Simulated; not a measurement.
NaF as a honeycomb monolayer was relaxed with 5 functionals, cell and atoms free, the symmetry of the start kept (meshes: PBE 12×12×1, r2SCAN 12×12×1, PBEsol 12×12×1, LDA 12×12×1, HSE06 6×6×1). The calculation is spin-unpolarised, and the structure need not be a phase that has been made.

The r2SCAN result:
```cif
data_structure
_symmetry_space_group_name_H-M 'P 1'
_symmetry_Int_Tables_number 1
_cell_length_a 3.6864
_cell_length_b 3.6864
_cell_length_c 24.6000
_cell_angle_alpha 90.000
_cell_angle_beta 90.000
_cell_angle_gamma 120.000
_cell_volume 289.52
loop_
_atom_site_label
_atom_site_type_symbol
_atom_site_fract_x
_atom_site_fract_y
_atom_site_fract_z
_atom_site_occupancy
Na1 Na 0.33333 0.66667 0.33333 1
F1 F 0.66667 0.33333 0.33333 1
```
The sheet repeats along a and b alone.

The sheet's in-plane cell has a = 3.686 Å, b = 3.686 Å (γ = 120.0°), and its outermost atoms lie 0.00 Å apart along the normal. Na has 3 F at 2.13 Å; F has 3 Na at 2.13 Å.

Question: How does the cell change with LDA?

Answer: a = 3.619 Å; the area differs by -3.6 % from r2SCAN's. Na has 3 F at 2.09 Å; F has 3 Na at 2.09 Å.

Question: What lattice does HSE06 give?

Answer: a = 3.697 Å; the area differs by +0.6 % from r2SCAN's. Na has 3 F at 2.13 Å; F has 3 Na at 2.13 Å.

Question: Held at the r2SCAN cell, what mean stress do LDA and PBE find, and does its sign point to their own minimum?

Answer: Yes. LDA -0.77 N/m, and its relaxed area is -3.6 % from r2SCAN's; PBE +0.54 N/m, and its relaxed area is +2.6 % from r2SCAN's. Compression counts positive, so a positive stress asks for a larger cell.

Time and hardware: 7 timed runs behind this (inputs of 2 atoms) took 4.3 to 80 s of wall time each (median 15 s), on 2 threads of AMD EPYC 7R13 (Zen 3), plus one NVIDIA H100 GPU for 5 of the runs. Among them: LDA single point, 4.3 s on 2 threads; HSE06 relaxation, 80 s on one NVIDIA H100 GPU, with 2 threads. Each time covers all that its run computed. The hosts were shared with other jobs. The program was a development build.
